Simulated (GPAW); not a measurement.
A run of GPAW 26.7.0 is set up as follows.

Contents of run.py:

```python
from ase import Atoms
from ase.dft.bandgap import bandgap
from ase.io import write
from ase.units import GPa
from gpaw import GPAW, PW

atoms = Atoms(['Zr', 'B'],
              cell=[[3.30628789, 0.0, 0.0],
                    [0.0, 3.35484189, 0.0],
                    [0.0, 0.0, 2.94334259]],
              scaled_positions=[[0.0, 0.5, 0.14302014],
                                [0.5, 0.0, 0.76846692]],
              pbc=True)

calc = GPAW(mode=PW(800),
            xc='MGGA_X_R2SCAN+MGGA_C_R2SCAN',
            kpts={'size': (7, 7, 8), 'gamma': True},
            occupations={'name': 'fermi-dirac', 'width': 0.05},
            nbands=17,
            convergence={'density': 1e-05, 'energy': 1e-05},
            maxiter=150,
            txt='gpaw.txt')
atoms.calc = calc
energy = atoms.get_potential_energy()
forces = atoms.get_forces()
stress = atoms.get_stress()
calc.write('gs.gpw')
write('result.traj', atoms)
print(f'Energy: {energy:.6f} eV')
print('Forces (eV/A):')
print(forces.round(4))
print('Stress (GPa):', (stress / GPa).round(3))
print('Fermi level:', round(calc.get_fermi_level(), 4), 'eV')
print(f'Gap: {bandgap(calc)[0]:.4f} eV, direct: {bandgap(calc, direct=True)[0]:.4f} eV')

path = atoms.cell.bandpath('GXSYGZURTZ,YT,UX,SR', npoints=100, eps=1e-4)
bs_calc = calc.fixed_density(kpts=path, symmetry='off', nbands=27,
                             convergence={'bands': 'CBM+6.0', 'eigenstates': 1e-6}, txt='bands.txt')
bs = bs_calc.band_structure()
bs.write('bs.json')
print(f'Gap on the path: {bandgap(bs_calc)[0]:.4f} eV')
```

Potentials or basis: GPAW PAW data sets (gpaw-data 1.2.1), pw.

Launch:

```bash
$ OMP_NUM_THREADS=1 python run.py
```

Q: Predict the largest force.

A: 0.143 eV/Å.

Q: Predict the pressure.

A: -16.5 GPa.

Q: Predict the band gap along the path.

A: None (metal or under the smearing width).

Forces in eV/Å, atoms in the order of the input:
```
Zr   0.000  0.000  0.143
B    0.000  0.000 -0.143
```

Caveat: the PAW data sets were made with another functional, which shifts forces and pressure a little.

Run time: the r2SCAN band structure behind this (2 atoms in its input) took 3.8 min of wall time on one thread of Arm Neoverse V1. The host was shared with other jobs, which can slow a run.
